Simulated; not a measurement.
## LuSe from its elements: all-electron against pseudopotential results

```yaml
crystal:
  lattice:
    - [0.00000, 2.82019, 2.82019]
    - [2.82019, 0.00000, 2.82019]
    - [2.82019, 2.82019, 0.00000]
  atoms:
    - { symbol: Lu, position: [0.00000, 0.00000, 0.00000] }
    - { symbol: Se, position: [0.50000, 0.50000, 0.50000] }
```

The cell comes from a relaxation on PAW files under the same functional, begun from a database entry that needn't be the ground state.

All numbers are PBE results (scalar-relativistic) from the program, with a Γ-centred 9×9×9 k mesh, Fermi–Dirac smearing of 0.02 eV, no spin polarisation. Methods: LAPW: all electrons, basis error target 0.5 meV/atom; PAW: frozen-core files, cutoff 420 eV.

The elements are taken as Lu hcp, Se trigonal Se, each relaxed on PAW files under the same functional and computed by the same method as the compound; zero-point and thermal terms are left out. PBE lacks dispersion, which leaves layered or molecular solids underbound, be they references or the compound itself.

Spin–orbit coupling is left out, which matters for the heavy atoms.

**Question.** What is the formation energy by LAPW, and how far do the other methods lie from it?

**Answer.** -1.524 eV/atom; PAW -1.1 meV/atom. The compound is bound against these elements; other compounds of the system weren't compared.

**Question.** Give the LAPW value for one formula unit in kJ/mol.

**Answer.** -1.524 eV/atom × 2 atoms × 96.485 kJ/(mol·eV) = -294.1 kJ/mol, at zero temperature and without zero-point motion.

Time and hardware: of two timed runs behind this (inputs of 2 atoms), the shorter took 4.2 s of wall time and the longer 37 s, on one thread of Arm Neoverse V1. Launch command: `dft run input.yaml --threads 1 --pin off --max-ram 2048MiB --backend cpu --events-out ev --progress --plain --runs-dir out`. The hosts were shared, so the times are rough. The program was a development build.
